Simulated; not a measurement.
Zincblende InBi was relaxed with r2SCAN, strained in 3 ways (changes of length per length), its atoms relaxed again with r2SCAN, and run with r2SCAN. No spin polarisation and no zero-point or thermal motion; the cell was built from a prototype and may be hypothetical.

Biaxial -2.88 % in x and y, z held. Input:
```yaml
crystal:
  lattice:
    - [0.0, 3.2834123802, 3.3807788099]
    - [3.2834123802, 0.0, 3.3807788099]
    - [3.2834123802, 3.2834123802, 0.0]
  atoms:
    - { symbol: In, position: [0.0, 0.0, 0.0] }
    - { symbol: Bi, position: [0.25, 0.25, 0.25] }
kpoints:
  mp_grid: { grid: [6, 6, 6] }
  band_path:
    path:
      - [0.0, 0.0, 0.0]
      - [-0.5, -0.5, 0.0]
      - [-0.375, -0.375, 0.25]
      - [-0.375, 0.0, 0.375]
      - [0.0, 0.0, 0.5]
      - [-0.5, -0.25, 0.25]
    npoints: 1
hamiltonian:
  xc: r2scan
scf:
  occupations: { method: fermi_dirac, width: 0.02 }
  n_extra_bands: 4
output:
  forces: true
  stress: true
  eigenvalues: true
  write_density: true
  write_potential: true
  elf: true
  volumetric_format: npy
```

Main results, then levels in eV from the Fermi energy at the points of the path (names of the unstrained zone, bands numbered from 0):
```
Crystal: 2 atoms, lattice volume = 72.895 Å³
Basis set: ecut = 500 eV, 1857 PW (Γ)
Symmetry: 8 space group operations
Space group: I-4m2 (ITA 119)
k-points: 30 of 216 (time reversal used)
Free energy (F): -18022.988870 eV
Fermi energy:    7.615671 eV
--- Forces (eV/Å), atoms counted from 1 ---
  atom   1  In      0.00000      0.00000      0.00000
  atom   2  Bi      0.00000      0.00000      0.00000
--- Stress (GPa, compression-positive) ---
        2.576257       0.000000       0.000000
        0.000000       2.576257       0.000000
        0.000000       0.000000       1.934571
  P = ⅓ Tr σ = 2.3624 GPa (23.624 kbar)
```
```tsv
point	band_10	band_11	band_12	band_13	band_14	band_15	band_16
Γ	-12.340	-1.396	-0.157	0.005	0.005	3.028	3.028
X	-10.862	-6.253	-2.303	-2.303	1.284	1.563	8.288
U	-10.868	-6.099	-3.250	-1.942	1.659	3.929	6.095
K	-10.831	-6.017	-3.250	-2.101	1.481	3.653	6.101
L	-11.235	-5.937	-1.211	-1.011	0.070	3.920	4.044
W	-10.808	-6.067	-2.999	-2.837	3.706	3.882	4.268
```

r2SCAN gives a gap of zero: filled and empty bands touch at Γ. The mean pressure is +2.36 GPa (compression positive), so r2SCAN would enlarge the cell's volume.

Q: Uniaxial +0.61 % along [111], other directions held gives these blocks instead:
```yaml
crystal:
  lattice:
    - [0.0137485005, 3.3945273104, 3.3945273104]
    - [3.3945273104, 0.0137485005, 3.3945273104]
    - [3.3945273104, 3.3945273104, 0.0137485005]
  atoms:
    - { symbol: In, position: [0.0003993373, 0.0003993373, 0.0003993373] }
    - { symbol: Bi, position: [0.2496006627, 0.2496006627, 0.2496006627] }
```
What comes out?

A:
```
Crystal: 2 atoms, lattice volume = 77.754 Å³
Basis set: ecut = 500 eV, 1977 PW (Γ)
Symmetry: 6 space group operations
Space group: R3m (ITA 160)
k-points: 32 of 216 (time reversal used)
Free energy (F): -18023.021088 eV
Fermi energy:    6.751503 eV
--- Forces (eV/Å), atoms counted from 1 ---
  atom   1  In      0.00051      0.00051      0.00051
  atom   2  Bi    -0.00051    -0.00051    -0.00051
--- Stress (GPa, compression-positive) ---
       -0.245597      -0.064739      -0.064739
       -0.064739      -0.245597      -0.064739
       -0.064739      -0.064739      -0.245597
  P = ⅓ Tr σ = -0.2456 GPa (-2.456 kbar)
```
```tsv
point	band_10	band_11	band_12	band_13	band_14	band_15	band_16
Γ	-11.926	-1.641	-0.031	0.014	0.014	3.065	3.097
X	-10.621	-5.853	-2.166	-2.130	1.338	1.471	7.960
U	-10.647	-5.748	-2.922	-1.803	1.631	3.629	5.945
K	-10.643	-5.744	-2.910	-1.837	1.579	3.707	5.914
L	-10.974	-5.600	-0.987	-0.960	0.032	3.981	3.984
W	-10.608	-5.755	-2.694	-2.532	3.428	3.738	4.178
```
r2SCAN gives a gap of zero: filled and empty bands touch at Γ. The mean pressure at these positions is -0.25 GPa, compression counted positive.

Epitaxial +2.39 % in the plane normal to [111], free normal strain -1.74 %. These blocks change:
```yaml
crystal:
  lattice:
    - [-0.093080761, 3.3684986625, 3.3684986625]
    - [3.3684986625, -0.093080761, 3.3684986625]
    - [3.3684986625, 3.3684986625, -0.093080761]
  atoms:
    - { symbol: In, position: [-0.0023073327, -0.0023073327, -0.0023073327] }
    - { symbol: Bi, position: [0.2523073327, 0.2523073327, 0.2523073327] }
kpoints:
  mp_grid: { grid: [6, 6, 6] }
  band_path:
    path:
      - [0.0, 0.0, 0.0]
      - [-0.5, -0.5, 0.0]
      - [-0.375, -0.375, 0.25]
      - [-0.375, 0.0, 0.375]
      - [0.0, 0.0, 0.5]
      - [-0.5, -0.25, 0.25]
      - [-0.044271, 0.0, 0.044271]
      - [0.5, 0.5, 0.5]
    npoints: 1
```

```
Crystal: 2 atoms, lattice volume = 79.611 Å³
Basis set: ecut = 500 eV, 2035 PW (Γ)
Symmetry: 6 space group operations
Space group: R3m (ITA 160)
k-points: 32 of 216 (time reversal used)
Free energy (F): -18023.004528 eV
Fermi energy:    6.372324 eV
--- Forces (eV/Å), atoms counted from 1 ---
  atom   1  In    -0.00267    -0.00267    -0.00267
  atom   2  Bi      0.00265      0.00265      0.00265
--- Stress (GPa, compression-positive) ---
       -1.013865       0.498152       0.498152
        0.498152      -1.013865       0.498152
        0.498152       0.498152      -1.013865
  P = ⅓ Tr σ = -1.0139 GPa (-10.139 kbar)
```
```tsv
point	band_10	band_11	band_12	band_13	band_14	band_15	band_16
Γ	-11.708	-1.678	0.012	0.012	0.258	3.096	3.096
X	-10.477	-5.662	-2.092	-1.858	1.332	1.698	7.710
U	-10.485	-5.550	-2.680	-1.764	1.532	3.974	5.788
K	-10.516	-5.570	-2.758	-1.551	1.868	3.455	5.858
L	-10.841	-5.436	-0.855	-0.714	0.210	4.100	4.138
W	-10.466	-5.569	-2.514	-2.335	3.298	3.877	4.248
(-0.044,0,0.044)	-11.673	-2.053	-0.113	0.165	0.318	3.114	3.239
(1/2,1/2,1/2)	-10.731	-5.339	-0.980	-0.980	-0.172	3.934	3.934
```

With r2SCAN the bands overlap by 0.34 eV (counted from 1, band 14 peaks at Γ–K (0.12 of the way from Γ) and band 15 bottoms out at L): no gap. The mean pressure at these positions is -1.01 GPa, compression counted positive.

No spin-orbit coupling is included; it can move band edges with weight on the heavy atoms by tenths of an eV.

Where bands overlap the cell is a metal at that level, and these k meshes limit energies, forces and stress. Overlaps of a few tenths of an eV in semilocal functionals can be an artefact that a hybrid or GW lifts.

Cost: 3 timed runs behind this (r2SCAN single point; inputs of 2 atoms) took 7 to 8.1 s of wall time each, on 4 threads of Arm Neoverse N1. Launch command: `dft run input.yaml --threads 4 --pin off --max-ram 3686MiB --backend cpu --events-out ev --progress --plain --runs-dir out`. The hosts were shared, so the times are rough. The program was a development build.
